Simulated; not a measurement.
Crystal: SO2, fluorite type, 3 atoms in the cell.

The calculation used a development build, r²SCAN, all-electron LAPW, point nucleus.

k-mesh 12×12×12 Γ-centred; Fermi–Dirac smearing of 0.1 eV; no spin polarisation.

What equilibrium volume, lattice constant and bulk modulus does this give?

V₀ = 9.675 Å³/atom (a₀ = 4.878 Å), B₀ = 181 GPa, B₀′ = 4.29. The points behind the fit:

| V (Å³/atom) | a (Å) | E − E(min) (meV/atom) | P (GPa) |
| --- | --- | --- | --- |
| 9.120 | 4.7833 | 19.81 | 12.10 |
| 9.417 | 4.8347 | 3.96 | 5.17 |
| 9.715 | 4.8851 | 0.00 | -0.74 |
| 10.012 | 4.9344 | 6.16 | -5.76 |
| 10.310 | 4.9828 | 20.91 | -10.02 |

This cubic structure is a model: it isn't the usual form of the substance at ambient conditions, and such phases are metastable or hypothetical.
